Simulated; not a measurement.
SrO built on the h-MgO prototype, relaxed with r2SCAN, was run under altered settings. All numbers are computed, without spin polarisation but where a row says otherwise.

```
CELL_PARAMETERS angstrom
4.27003 0.00000 0.00000
-2.13501 3.69795 0.00000
0.00000 0.00000 5.14446
ATOMIC_POSITIONS crystal
Sr 0.33333 0.66667 0.25000
Sr 0.66667 0.33333 0.75000
O 0.66667 0.33333 0.25000
O 0.33333 0.66667 0.75000
```

The base run's other keys:
```yaml
kpoints:
  mp_grid: { grid: [6, 6, 2] }
hamiltonian:
  xc: hse06
scf:
  occupations: { method: fixed }
  n_extra_bands: 5
```

It takes 13 iterations with 1583 plane waves at 420 eV and 14 k points, and leaves a mean stress of -0.06 GPa. The gap over this mesh is 4.004 eV.

Outcomes, with energy and stress as changes against the base:
```tsv
setting	outcome	ΔF (meV/atom)	Δ mean stress (GPa)	gap on the mesh (eV)	iterations
PBE hybrid, exx coeff 0.35, unscreened	converged	–	-0.6	5.580	16
scf.exx.ecutfock_ratio: 4	converged	0.0	0.0	4.004	13
hamiltonian.pseudopotentials: nc (cutoff then 1240 eV)	cut off	–	–	–	15
scf.occupations: fermi_dirac 0.5	converged	-3.2	+0.1	3.996	18
```
A dash marks a value that wasn't obtained or can't be compared. «Cut off» means the job's short time limit, which needn't be the setting's fault. Stress is positive in compression. The base's mesh is coarse for a hybrid, so its own values aren't converged.

- PBE hybrid, exx coeff 0.35, unscreened. That is 35 % exact exchange, at all ranges, against HSE06's 25 % screened at 0.208 1/Å. The mean stress moves by -0.6 GPa and the gap on the mesh by +1.576 eV (to 5.580). Totals of different functionals aren't comparable.
- hamiltonian.pseudopotentials: nc. The run had no result when its short time limit came, after 15 iterations (the base needs 13).
- scf.occupations: fermi_dirac 0.5. The free energy moves by -3.2 meV an atom, the mean stress by +0.1 GPa and the gap on the mesh by -0.008 eV (to 3.996). The term −TS is -21 meV an atom. A width of 0.5 eV moves electrons across a gap of 4.00 eV: this is no longer the ground state.

Within 1 meV an atom, 0.1 GPa and 0.005 eV of the base stay: scf.exx.ecutfock_ratio: 4.

The stress of a hybrid is loosely converged in these runs.

The meshes of the hybrids are coarse, so their gaps aren't converged to the digits shown.

Run times: 5 timed runs behind this (inputs of 4 atoms; 1 unconverged or failed) lasted 26 s to 2.7 min of wall time each (median 28 s), on 4 threads (processor not recorded). Among them: HSE06 single point, 27 s. Launch command: `dft run input.yaml --threads 4 --pin off --max-ram 3686MiB --backend cpu --events-out ev --progress --plain --runs-dir out`. The program was a development build.
